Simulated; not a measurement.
A run on Al3GaN4 as one 8-atom ordering (Cm) on the wurtzite lattice left the output below. The starting cell was estimated from covalent radii.

Structure:
```xyz
8
Lattice="5.4281 -1.4683 0.0000 5.4281 1.4683 0.0000 -2.3831 0.0000 4.4936" Properties=species:S:1:pos:R:3 pbc="T T T"
Al   -0.7944    0.0000    1.4979
Al    0.5296    0.0000    4.1191
N     8.4732    0.0000    0.6553
N    -1.0591    0.0000    3.2766
Al    3.4422    0.0000    3.7446
Ga    7.1492    0.0000    1.8723
N     1.8535    0.0000    2.9021
N     5.5605    0.0000    1.0298
```

Main lines of the log:
```
Pseudopotential: Al, paw, valence charge 3, recommended cutoff 420 eV (normal)
Pseudopotential: N, paw, valence charge 5, recommended cutoff 420 eV (normal)
Pseudopotential: Ga, paw, valence charge 13, recommended cutoff 420 eV (normal)
Functional definition: PBE
Crystal: 8 atoms, lattice volume = 71.629 Å³
Basis set: ecut = 420 eV, 1405 PW (Γ)
Bands: 29, of which v1, the nominal top of the filled ones, is band 21 counted from 1 (20 counted from 0)
Symmetry: 2 space group operations
Space group: Cm (ITA 8)
k-points: 114 of 384 (time reversal used)
preconditioner: auto → Resta (q_TF=auto, 2.496 Å⁻¹)  ε∞=4.1  [insulator: Δε(μ)=4.971 eV  σ=0.020 eV  ℏωp=28.4 eV]
relax step 1: F+E_penalty+E_count = -6938.16755608 eV  max|allowed force component| = 1.820e0 eV/Å  Δτ_max = 0.0000 Å  P = +56.524 GPa  Ω = 71.629 Å³
relax step 2: F+E_penalty+E_count = -6939.93272811 eV  max|allowed force component| = 6.767e-1 eV/Å  Δτ_max = 0.0325 Å  P = +24.655 GPa  Ω = 78.463 Å³
relax step 3: F+E_penalty+E_count = -6940.47259277 eV  max|allowed force component| = 1.608e-1 eV/Å  Δτ_max = 0.0224 Å  P = -3.802 GPa  Ω = 88.125 Å³
relax step 4: F+E_penalty+E_count = -6940.50401757 eV  max|allowed force component| = 4.651e-2 eV/Å  Δτ_max = 0.0092 Å  P = -0.469 GPa  Ω = 86.720 Å³
relax step 5: F+E_penalty+E_count = -6940.50511748 eV  max|allowed force component| = 1.498e-2 eV/Å  Δτ_max = 0.0023 Å  P = +0.029 GPa  Ω = 86.515 Å³
relax step 6: F+E_penalty+E_count = -6940.50510277 eV  max|allowed force component| = 1.871e-3 eV/Å  Δτ_max = 0.0008 Å  P = -0.001 GPa  Ω = 86.527 Å³
relax step 7: F+E_penalty+E_count = -6940.63034940 eV  max|allowed force component| = 4.349e-3 eV/Å  Δτ_max = 0.0000 Å  P = +1.904 GPa  Ω = 86.527 Å³  (SCF on a basis re-selected at this cell)
relax step 8: F+E_penalty+E_count = -6940.63284243 eV  max|allowed force component| = 5.242e-3 eV/Å  Δτ_max = 0.0003 Å  P = +0.141 GPa  Ω = 87.316 Å³
relax step 9: F+E_penalty+E_count = -6940.63266362 eV  max|allowed force component| = 1.263e-3 eV/Å  Δτ_max = 0.0005 Å  P = +0.003 GPa  Ω = 87.380 Å³
relax step 10: F+E_penalty+E_count = -6940.63539826 eV  max|allowed force component| = 1.274e-3 eV/Å  Δτ_max = 0.0000 Å  P = +0.014 GPa  Ω = 87.380 Å³  (SCF on a basis re-selected at this cell)
Free energy (F): -6940.635398 eV
Fermi energy:    9.231020 eV
--- Forces (eV/Å), atoms counted from 1 ---
  atom   1  Al      0.00074      0.00000    -0.00058
  atom   2  Al      0.00031      0.00000      0.00127
  atom   3  N     -0.00059      0.00000    -0.00107
  atom   4  N     -0.00003      0.00000    -0.00087
  atom   5  Al    -0.00010      0.00000      0.00103
  atom   6  Ga    -0.00002      0.00000    -0.00112
  atom   7  N       0.00006      0.00000      0.00058
  atom   8  N     -0.00038      0.00000      0.00075
--- Stress (GPa, compression-positive) ---
        0.008420       0.000000      -0.003689
        0.000000       0.016934       0.000000
       -0.003738       0.000000       0.017140
  P = ⅓ Tr σ = 0.0142 GPa (0.142 kbar)
--- Relaxed structure (8 steps of the walk, 8 accepted, 2 SCFs on fresh bases) ---
  F+E_penalty+E_count = -6940.63539826 eV   max|allowed force component| = 1.274e-3 eV/Å
  cell:  # Å, volume = 87.3802 Å³
    - [5.768298, -1.575719, -0.028012]
    - [5.768298, 1.575719, -0.028012]
    - [-2.555596, 0.000000, 4.819216]
  atoms:
    - { symbol: Al, position: [0.000074, 0.000074, 0.334007] }
    - { symbol: Al, position: [0.251349, 0.251349, 0.917773] }
    - { symbol: N, position: [0.811708, 0.811708, 0.138151] }
    - { symbol: N, position: [0.062053, 0.062053, 0.727858] }
    - { symbol: Al, position: [0.502755, 0.502755, 0.835251] }
    - { symbol: Ga, position: [0.750475, 0.750475, 0.417817] }
    - { symbol: N, position: [0.315117, 0.315117, 0.655243] }
    - { symbol: N, position: [0.556468, 0.556468, 0.223900] }
```

Task: What input produced it? Give the YAML.

Result:
```yaml
crystal:
  # lattice and atoms as above
kpoints:
  mp_grid: { grid: [8, 8, 6] }
hamiltonian:
  xc: pbe
scf:
  occupations: { method: fermi_dirac, width: 0.02 }
relax:
  f_tol: 0.005
  cell: {}
```
The relax steps with a changing cell volume need the relax block with cell. Keys that aren't typed take their defaults; thresholds and the kind of smearing can't be read off these lines.

Command: `dft run input.yaml --threads 4 --pin off --max-ram 6451MiB --backend cpu --events-out ev --progress --plain --runs-dir out`. Wall time 82 s on 4 threads of AMD EPYC 7R43 64-Core Processor (Zen 3) (shared host); peak host memory 0.61 GiB.

Values at 0 K without nuclear motion; spin polarisation is off, and the phase may be a hypothetical one.
